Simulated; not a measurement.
Computed with DFT PBE, scalar-relativistic, plane waves, PAW. All cells share a 420 eV cutoff and Γ-centred k meshes spaced at most about 0.3 Å⁻¹ (about 0.25 or finer for metals, 2π included). No spin polarisation.

These are static total energies at zero pressure.

Task: Order these relaxed structures of Zn₃CdTe₄ by energy, lowest first, with the energy over the lowest of them.
A.

Space group P4/mmm (No. 123). a = 4.162 Å, b = 4.162 Å, c = 11.698 Å, α = 90.00°, β = 90.00°, γ = 90.00°
| atom | site | symmetry | x | y | z |
| --- | --- | --- | --- | --- | --- |
| Zn | 2g | 4mm | 0.0000 | 0.0000 | 0.7544 |
| Zn | 1c | 4/mmm | 0.5000 | 0.5000 | 0.0000 |
| Cd | 1d | 4/mmm | 0.5000 | 0.5000 | 0.5000 |
| Te | 1a | 4/mmm | 0.0000 | 0.0000 | 0.0000 |
| Te | 2h | 4mm | 0.5000 | 0.5000 | 0.2393 |
| Te | 1b | 4/mmm | 0.0000 | 0.0000 | 0.5000 |

B.

Space group P3m1 (No. 156). a = 4.432 Å, b = 4.432 Å, c = 14.649 Å, α = 90.00°, β = 90.00°, γ = 120.00°
```tsv
atom	site	symmetry	x	y	z
Zn	1b	3m.	0.3333	0.6667	0.5002
Zn	1c	3m.	0.6667	0.3333	0.2572
Zn	1c	3m.	0.6667	0.3333	0.7425
Cd	1b	3m.	0.3333	0.6667	0.0034
Te	1b	3m.	0.3333	0.6667	0.1978
Te	1b	3m.	0.3333	0.6667	0.6834
Te	1c	3m.	0.6667	0.3333	0.4404
Te	1c	3m.	0.6667	0.3333	0.9251
```

Result: B (0 meV/atom), A (265 meV/atom). Counting Te atoms around Cd and Zn (those within 1.25 times the shortest such distance or 1.15 times the sum of covalent radii, 1.27 where that leaves under three): B has Zn 4, Cd 4; A has Zn 6, Cd 6. Both come from invented guesses. The lowest form computed isn't among them: it has Zn and Cd ordered on zinc blende sites, space group Pmm2 (No. 25), 31.1 Å³/atom and lies 13 meV/atom below the best shown.

Spin–orbit coupling, which can matter for Te, is left out. Cells relaxed within their symmetry can be saddle points. Some types were kept out of the candidates beforehand, so the set may lack a known form.
